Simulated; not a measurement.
**Infrared modes and screening in SiGe3O8 (tetragonal HfO2 sites, Pmm2)**

Perturbation theory with PBEsol in a plane-wave code on the PBEsol cell, ground state and force constants on a 6×4×4 mesh. (Calculated; spin-unpolarised; the phase may be known or hypothetical.)

It is orthorhombic, Pmm2 (No. 25); conventional cell a = 3.556 Å, b = 5.687 Å, c = 6.324 Å, 10.66 Å³ an atom. Around Si lie 6 O at 1.69–1.97 Å; around Ge lie 6 O at 1.76–2.15 Å; around O lie 1 Si at 1.69 Å and 1 Ge at 1.76 Å; around O lie 2 Ge at 1.76 Å; around O lie 2 Si at 1.84 Å and 2 Ge at 2.15 Å; around O lie 3 Ge at 1.90–2.24 Å and 1 Si at 1.97 Å; around Ge lie 6 O at 1.76–2.24 Å; around O lie 2 Ge at 1.77 Å (further sites aren't listed).

```xyz
12
Lattice="3.5556 0.0000 0.0000 0.0000 5.6865 0.0000 0.0000 0.0000 6.3244" Properties=species:S:1:pos:R:3 pbc="T T T"
Si    1.7778    0.0000    3.7370
Ge    0.0000    4.2813   -0.4785
O     1.7778    4.3800    2.6722
O     0.0000    0.0000    0.5832
O     0.0000    0.0000    4.2250
O     1.7778    4.3492    5.1837
Ge    1.7778    2.8433    3.5202
Ge    0.0000    1.4052   -0.4785
O     1.7778    1.3065    2.6722
O     0.0000    2.8433    0.5517
O     0.0000    2.8433    4.2504
O     1.7778    1.3373    5.1837
```

Optical modes without the longitudinal term (negative means imaginary):
```
ω (cm⁻¹)  degeneracy  IR intensity, summed over the level ((D/Å)²/amu)
     -12           1                                              0.00
     142           1                                              0.05
     167           1                                              0.73
     169           1                                              0.00
     173           1                                              0.35
     199           1                                             29.60
     234           1                                              2.74
     242           1                                              0.06
     262           1                                              9.46
     275           1                                              0.30
     289           1                                              0.00
     298           1                                              0.18
     336           1                                             14.43
     345           1                                              2.23
     354           1                                              0.11
     376           1                                              0.37
     394           1                                              0.44
     482           1                                              0.05
     502           1                                             53.03
     556           1                                              0.72
     570           1                                             16.70
     600           1                                              0.02
     623           1                                              0.13
     638           1                                              9.95
     662           1                                              2.56
     680           1                                              0.00
     701           1                                              0.02
     723           1                                             24.86
     732           1                                              2.09
     777           1                                             22.79
     791           1                                              0.53
     807           1                                              4.86
     830           1                                              1.14
```

One optical level at Γ is imaginary (12i cm⁻¹, printed negative). The program warns that the force constants, and all that is formed from them, aren't settled on this k mesh, so whether the cell is unstable needs a finer one. Of the real levels 29 are infrared active, the strongest at 502 cm⁻¹.

ε∞: 3.83, 4.08 and 3.19 along x, y and z. Born charges, averaged over directions: Si +3.65, Ge +3.64 to +3.66, O -2.09 to -1.53 e. The program notes that the ground state's band table doesn't vouch for all the bands that the response reads.

For comparison, on the r2SCAN cell the mean ε∞ is 3.50 with r2SCAN (ground state on 6×4×4; least gap 3.66 eV in its run on 8×4×4 and the special points).

Spin-orbit coupling is left out.

Timing: 7 timed runs behind this took 14 s to 2.3 min of wall time each (median 58 s), on one NVIDIA H100 GPU, with 2 threads of AMD EPYC 7R13 (Zen 3). For example: r2SCAN single point (12 atoms), 14 s; PBE band structure (12 atoms), 18 s; PBEsol relaxation (12 atoms), 53 s; PBEsol phonon run, 58 s; r2SCAN relaxation (12 atoms), 62 s; PBE relaxation (12 atoms), 2.3 min. This isn't a like-for-like benchmark. The hosts were shared, so the times are rough. The program was a development build.
